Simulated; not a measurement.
Computed with DFT PBE, scalar-relativistic, plane waves, PAW. All cells share a 420 eV cutoff and Γ-centred k meshes spaced at most about 0.3 Å⁻¹ (about 0.25 or finer for metals, 2π included). Spin is collinear.

Temperature and zero-point effects are left out.

Two forms of ZnCuC6N6 were relaxed alike.

1. (parallel moments up to 0.4 μB)

```
CELL_PARAMETERS angstrom
0.00000 5.27010 5.27010
5.27010 0.00000 5.27010
5.27010 5.27010 0.00000
ATOMIC_POSITIONS crystal
Zn 0.50000 0.50000 0.50000
Cu 0.00000 0.00000 0.00000
C 0.81280 0.18720 0.18720
C 0.18720 0.81280 0.18720
C 0.18720 0.18720 0.81280
C 0.18720 0.81280 0.81280
C 0.81280 0.18720 0.81280
C 0.81280 0.81280 0.18720
N 0.70260 0.29740 0.29740
N 0.29740 0.70260 0.29740
N 0.29740 0.29740 0.70260
N 0.29740 0.70260 0.70260
N 0.70260 0.29740 0.70260
N 0.70260 0.70260 0.29740
```

2. (parallel moments up to 0.7 μB)

```
CELL_PARAMETERS angstrom
0.00000 5.29887 5.29887
5.29887 0.00000 5.29887
5.29887 5.29887 0.00000
ATOMIC_POSITIONS crystal
Zn 0.00000 0.00000 0.00000
Cu 0.50000 0.50000 0.50000
C 0.79870 0.20131 0.20131
C 0.20131 0.79870 0.20131
C 0.20131 0.20131 0.79870
C 0.20131 0.79870 0.79870
C 0.79870 0.20131 0.79870
C 0.79870 0.79870 0.20131
N 0.68870 0.31130 0.31130
N 0.31130 0.68870 0.31130
N 0.31130 0.31130 0.68870
N 0.31130 0.68870 0.68870
N 0.68870 0.31130 0.68870
N 0.68870 0.68870 0.31130
```

**Question.** Which placement of the atoms is lower in energy, and by how much?

**Answer.** Cell 1 is lower, by 146 meV/atom. The two share one framework of sites and differ in which element sits where. Cell 1 has space group Fm-3m (No. 225), 20.9 Å³/atom and no gap on its mesh; cell 2 has space group Fm-3m (No. 225), 21.3 Å³/atom and no gap. The shortest distance is 1.16 Å (C–N) in cell 1 and 1.17 Å (C–N) in cell 2. Even the lower one lies +0.69 eV/atom against the reference forms of the elements (uncorrected), so neither is stable at this level. In cell 1, Zn has 6 N at 2.14 Å; Cu is surrounded by 6 C at 1.97 Å; around C lie 1 N at 1.16 Å and 1 Cu at 1.97 Å; around N lie 1 C at 1.16 Å and 1 Zn at 2.14 Å. In cell 2, Zn is surrounded by 6 C at 2.13 Å; Cu has 6 N at 2.00 Å; C is surrounded by 1 N at 1.17 Å and 1 Zn at 2.13 Å; N is surrounded by 1 C at 1.17 Å and 1 Cu at 2.00 Å. Both come from invented guesses.

In such compounds of Cu a zero gap at this level may well be an artefact, since no Hubbard U is applied. Another magnetic order may lie lower. Cells relaxed within their symmetry can be saddle points.
